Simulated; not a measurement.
MoWSe4 on the sites of the 2H bulk structure (relaxed group P-6m2) at its r2SCAN+rVV10 geometry, run in a PAW code at 2 levels of theory. Note: simulated data, non-magnetic, for a generated structure that need not be the stable one.

The r2SCAN input:
```yaml
crystal:
  lattice:
    - [3.3024608031, 2.9e-09, 0.0]
    - [-1.6512304041, 2.860014949, 0.0]
    - [0.0, 0.0, 13.1219073772]
  atoms:
    - { symbol: W, position: [0.6666666667, 0.3333333333, 0.0] }
    - { symbol: Mo, position: [0.3333333333, 0.6666666667, 0.5] }
    - { symbol: Se, position: [0.3333333333, 0.6666666667, 0.1268549995] }
    - { symbol: Se, position: [0.6666666667, 0.3333333333, 0.6263775672] }
    - { symbol: Se, position: [0.3333333333, 0.6666666667, 0.8731450005] }
    - { symbol: Se, position: [0.6666666667, 0.3333333333, 0.3736224328] }
kpoints:
  mp_grid: { grid: [12, 12, 2] }
  band_path:
    path:
      - [0.0, 0.0, 0.0]
      - [0.5, 0.0, 0.0]
      - [0.3333333333, 0.3333333333, 0.0]
      - [0.0, 0.0, 0.5]
      - [0.5, 0.0, 0.5]
      - [0.3333333333, 0.3333333333, 0.5]
      - [0.182292, 0.182292, 0.0]
    npoints: 1
hamiltonian:
  xc: r2scan
scf:
  occupations: { method: fixed }
  n_extra_bands: 5
output:
  forces: true
  stress: true
  eigenvalues: true
  write_density: true
  write_potential: true
  elf: true
  volumetric_format: npy
```

Main results, then, where recorded, the levels near the gap in eV from the Fermi energy (columns number the bands from 0), one row a point of the path (Γ, M, K, A, L, H, K–Γ (0.45)):
```
Crystal: 6 atoms, lattice volume = 123.938 Å³
Symmetry: 12 space group operations
Space group: P-6m2 (ITA 187)
```
```
Basis set: ecut = 500 eV, 3119 PW (Γ)
Bands: 51, of which v1, the nominal top of the filled ones, is band 46 counted from 1 (45 counted from 0)
k-points: 38 of 288 (time reversal used)
Free energy (F): -37281.464843 eV
Fermi energy:    12.149571 eV
--- Forces (eV/Å), atoms counted from 1 ---
  atom   1  W       0.00000      0.00000      0.00000
  atom   2  Mo      0.00000      0.00000      0.00000
  atom   3  Se      0.00000      0.00000    -0.03765
  atom   4  Se      0.00000      0.00000    -0.04382
  atom   5  Se      0.00000      0.00000      0.03765
  atom   6  Se      0.00000      0.00000      0.04382
--- Stress (GPa, compression-positive) ---
        1.307667       0.000000       0.000000
        0.000000       1.307667       0.000000
        0.000000       0.000000       1.163755
  P = ⅓ Tr σ = 1.2597 GPa (12.597 kbar)
```
```tsv
band_41	band_42	band_43	band_44	band_45	band_46	band_47	band_48
-1.617	-1.617	-1.136	-1.042	0.000	2.550	2.550	2.764
-2.433	-1.415	-1.352	-1.193	-1.191	1.568	1.970	2.280
-3.738	-2.635	-2.620	-0.508	-0.244	1.111	1.423	1.996
-1.728	-1.621	-1.621	-0.307	-0.159	2.546	2.546	2.762
-2.534	-1.348	-1.317	-1.258	-1.206	1.566	2.014	2.277
-3.422	-2.772	-2.766	-0.480	-0.292	1.114	1.423	2.279
-2.457	-1.775	-1.622	-1.213	-1.093	1.045	1.802	2.013
```

With r2SCAN the valence top lies at Γ and the conduction bottom at K–Γ (0.45 of the way from K), 1.05 eV higher; the smallest vertical gap, at K, is 1.35 eV.

Task: Another run on the same cell gave
```
Basis set: ecut = 420 eV, 2467 PW (Γ)
Bands: 51, of which v1, the nominal top of the filled ones, is band 46 counted from 1 (45 counted from 0)
k-points: 14 of 72 (time reversal used)
hybrid outer 1: dexx = +2.631e-2 eV, tail = 2.10e-4 eV
hybrid outer 2: dexx = +1.855e-6 eV, tail = 7.39e-8 eV, Δε = 1.62e-3 eV, ΔF = 1.31e-2 eV/Å
hybrid outer 3: dexx = +1.281e-9 eV, tail = 8.62e-10 eV, Δε = 9.04e-5 eV, ΔF = 1.46e-4 eV/Å
Free energy (F): -37229.743157 eV
Fermi energy:    11.962104 eV
--- Forces (eV/Å), atoms counted from 1 ---
  atom   1  W       0.00000      0.00000      0.00000
  atom   2  Mo      0.00000      0.00000      0.00000
  atom   3  Se      0.00000      0.00000    -0.24382
  atom   4  Se      0.00000      0.00000    -0.35062
  atom   5  Se      0.00000      0.00000      0.24382
  atom   6  Se      0.00000      0.00000      0.35062
--- Stress (GPa, compression-positive) ---
       -1.714187       0.000000       0.000000
        0.000000      -1.714187       0.000000
        0.000000       0.000000      -0.665675
  P = ⅓ Tr σ = -1.3647 GPa (-13.647 kbar)
```
```tsv
band_41	band_42	band_43	band_44	band_45	band_46	band_47	band_48
-1.674	-1.674	-1.227	-1.137	0.000	3.086	3.086	3.317
-2.609	-1.488	-1.481	-1.319	-1.240	2.035	2.470	2.795
-4.009	-2.825	-2.807	-0.497	-0.206	1.475	1.801	2.455
-1.783	-1.679	-1.679	-0.347	-0.163	3.080	3.080	3.308
-2.714	-1.445	-1.414	-1.338	-1.306	2.033	2.522	2.791
-3.667	-2.973	-2.966	-0.465	-0.258	1.477	1.801	2.775
-2.646	-1.915	-1.745	-1.313	-1.164	1.417	2.273	2.483
```
Which level of theory gave it?

Result: It is HSE06, judged by the exchange loop and the size of the gap (a near hybrid could fit too), on 6×6×2; the blocks that differ from the first input, but for the band path:
```yaml
kpoints:
  mp_grid: { grid: [6, 6, 2] }
hamiltonian:
  xc: hse06
```
With HSE06 the valence top lies at Γ and the conduction bottom at K–Γ (0.45 of the way from K), 1.42 eV higher; the smallest vertical gap, at K, is 1.68 eV. The mean pressure at these positions is -1.4 GPa, compression counted positive. The stress of a hybrid is loosely converged here.

Small level splittings and stresses of the hybrids carry the error of their coarser meshes.

Totals of different functionals can't be compared.

No spin-orbit coupling is included; it can move band edges with weight on the heavy atoms by tenths of an eV.

Run times: 5 timed runs behind this (inputs of 6 atoms) took 20 s to 5.1 min of wall time each (median 60 s), on 4 threads of Arm Neoverse V2 or Intel Xeon at 2.5 GHz (Skylake/Cascade Lake). Of these: r2SCAN single point, 29 s; r2SCAN+rVV10 relaxation, 3 min; HSE06 single point, 5.1 min. Launch command: `dft run input.yaml --threads 4 --pin off --max-ram 6451MiB --backend cpu --events-out ev --progress --plain --runs-dir out`. The times give a sense of scale, and aren't a controlled comparison. The hosts were shared with other jobs. The program was a development build.
